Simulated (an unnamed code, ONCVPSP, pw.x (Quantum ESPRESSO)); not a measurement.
## Zn (Z = 30): does the ONCV potential hold in the solid?

Zn (Z = 30), optimised norm-conserving Vanderbilt (ONCV), made with ONCVPSP 4.0.1.1 (patched build) (PBE, scalar-relativistic). Core [Ar] 3d10, reference 4s2. Waves: 4s: rc 2.20 bohr, ncon 4, nbas 9, qcut 2.7 1/bohr, 3 projectors, debl 0.6 Ha; p scattering state at 0.34 Ha: rc 2.20 bohr, ncon 4, nbas 8, qcut 3.5 1/bohr, 2 projectors, debl 2.2 Ha. Local part: polynomial inside 1.55 bohr (lpopt 4, dvloc0 3 Ha). Core correction: Teter function fitted to the true core (icmod 2), fcfact 0.2.

In the p channel the program set the typed energies aside and used 0.050, 2.250 Ha.

Atomic tests: cutoffs needed: 8.9 Ha and 45 Ha (the cutoffs (Ha) at which the residual kinetic energy of the hardest occupied pseudo-wave falls to 1 and 0.1 mHa per electron); ghost test: ghosts flagged at negative energy: s at -1112.0 eV; no localised positive-energy state flagged; a true bound ghost makes a file unfit for plane-wave use; largest excitation error: -161 meV (all-electron minus pseudo) for 4s0 4p1, out of 4 test configurations.

Crystal test: sc Zn in pw.x 7.5, no spin, 12³ k-points, Fermi–Dirac smearing 0.01 Ry, cutoffs 105/420 Ry. The reference is all-electron LAPW (unnamed code) with the same functional, mesh and smearing; V0 and B0 come from Birch–Murnaghan fits to the pressures at five volumes. Errors are pseudo minus all-electron; Δ is the rms difference of the E(V) curves that follow from these fits, minima aligned, over ±6 % about the mean V0. Mesh and smearing are coarse, so the numbers serve the comparison and aren't converged zero-temperature values; the lattice is a test structure that the element need not adopt.

All-electron: a0 = 2.629 Å (V0 = 18.18 Å³/atom), B0 = 47.8 GPa.

Task: How far does the potential miss the all-electron equation of state?

Result: converged, but broken (pressure over 100 GPa off). The pressure does not cross zero within the volumes sampled, so no fit is given. The pseudo pressure rises with volume over the whole range, a mechanical instability. Note: ghosts flagged at negative energy: s at -1112.0 eV; no localised positive-energy state flagged. A true bound ghost makes a file unfit for plane-wave use. A pressure error of this size marks a broken potential; the numbers have no physical meaning.

| V (Å³/atom) | P all-electron (GPa) | P pseudo (GPa) |
| --- | --- | --- |
| 17.368 | 2.47 | -57694.30 |
| 17.825 | 1.00 | -56201.81 |
| 18.282 | -0.26 | -54842.38 |
| 18.739 | -1.33 | -53425.19 |
| 19.196 | -2.24 | -52163.25 |

Task: At the middle volume, how do free energy and pressure move when the wave cutoff is lowered (ecutrho kept at four times it)?

Result:

| cutoff (Ry) | shift of F (meV/atom) | shift of P (GPa) |
| --- | --- | --- |
| 47 | +266689.8 | +54827.91 |
| 63 | +266687.0 | +54827.90 |
| 84 | +266685.9 | +54827.90 |

Input at the middle volume:

```
&control
  calculation='scf', prefix='x', pseudo_dir='./', outdir='./tmp', tstress=.true., disk_io='low'
/
&system
  ibrav=0, nat=1, ntyp=1, ecutwfc=105, ecutrho=420, nbnd=8,
  occupations='smearing', smearing='fd', degauss=0.01
/
&electrons
  conv_thr=1e-09, mixing_beta=0.4, electron_maxstep=70
/
ATOMIC_SPECIES
Zn 1.0 Zn.UPF
CELL_PARAMETERS angstrom
  2.63435663 0.00000000 0.00000000
  0.00000000 2.63435663 0.00000000
  0.00000000 0.00000000 2.63435663
ATOMIC_POSITIONS crystal
Zn 0.0000 0.0000 0.0000
K_POINTS automatic
12 12 12 0 0 0
```

```bash
pw.x < Zn.scf.in > Zn.scf.out
```

Lines of the output:

```
Message from routine setup:
     using ibrav=0 with symmetry is DISCOURAGED, use correct ibrav instead
     lattice parameter (alat)  =       4.9782  a.u.
     unit-cell volume          =     123.3731 (a.u.)^3
     number of electrons       =         2.00
     number of Kohn-Sham states=            8
     kinetic-energy cutoff     =     105.0000  Ry
     charge density cutoff     =     420.0000  Ry
     scf convergence threshold =      1.0E-09
     Exchange-correlation= PBE
     number of k points=    84  Fermi-Dirac smearing, width (Ry)=  0.0100
     iteration #  1     ecut=   105.00 Ry     beta= 0.40
     total energy              =     -19.64976922 Ry
     estimated scf accuracy    <       0.96627755 Ry
     iteration #  2     ecut=   105.00 Ry     beta= 0.40
     total energy              =     -19.44015364 Ry
     estimated scf accuracy    <       0.34414083 Ry
     iteration #  3     ecut=   105.00 Ry     beta= 0.40
     total energy              =     -19.59141251 Ry
     estimated scf accuracy    <       0.00004938 Ry
     iteration #  4     ecut=   105.00 Ry     beta= 0.40
     c_bands:  1 eigenvalues not converged
     c_bands:  1 eigenvalues not converged
     c_bands:  1 eigenvalues not converged
     total energy              =     -22.13027866 Ry
     estimated scf accuracy    <       0.03466137 Ry
     iteration #  5     ecut=   105.00 Ry     beta= 0.40
     total energy              =     -22.54618298 Ry
     estimated scf accuracy    <       0.02031791 Ry
     iteration #  6     ecut=   105.00 Ry     beta= 0.40
     negative rho (up, down):  5.666E-01 0.000E+00
     total energy              =     -22.50641147 Ry
     estimated scf accuracy    <       0.73155552 Ry
     iteration #  7     ecut=   105.00 Ry     beta= 0.40
     negative rho (up, down):  1.753E-01 0.000E+00
     total energy              =     -22.19372030 Ry
     estimated scf accuracy    <       0.52577820 Ry
     iteration #  8     ecut=   105.00 Ry     beta= 0.40
     negative rho (up, down):  1.052E-02 0.000E+00
     total energy              =     -22.12734085 Ry
     estimated scf accuracy    <       0.11410468 Ry
     iteration #  9     ecut=   105.00 Ry     beta= 0.40
     negative rho (up, down):  4.250E-03 0.000E+00
     total energy              =     -22.12421787 Ry
     estimated scf accuracy    <       0.01641949 Ry
     iteration # 10     ecut=   105.00 Ry     beta= 0.40
     total energy              =     -22.11511344 Ry
     estimated scf accuracy    <       0.01126434 Ry
     iteration # 11     ecut=   105.00 Ry     beta= 0.40
     total energy              =     -22.11528491 Ry
     estimated scf accuracy    <       0.00029918 Ry
     iteration # 12     ecut=   105.00 Ry     beta= 0.40
     total energy              =     -22.11500293 Ry
     estimated scf accuracy    <       0.00033442 Ry
     iteration # 13     ecut=   105.00 Ry     beta= 0.40
     the Fermi energy is   -23.6613 ev
!    total energy              =     -22.11500880 Ry
     estimated scf accuracy    <          2.8E-10 Ry
     smearing contrib. (-TS)   =       0.00000000 Ry
     The total energy is F=E-TS. E is the sum of the following terms:
     one-electron contribution =     -18.22823692 Ry
     hartree contribution      =       1.46551689 Ry
     xc contribution           =      -3.07251671 Ry
     ewald contribution        =      -2.27977207 Ry
     convergence has been achieved in  13 iterations
          total   stress  (Ry/bohr**3)                   (kbar)     P=  -548423.76
```

The run at the middle volume (84 k-points, 13 iterations) took about 31 s on one core of a shared host (Neoverse-V2, 96 threads, 742 GiB, load 58).
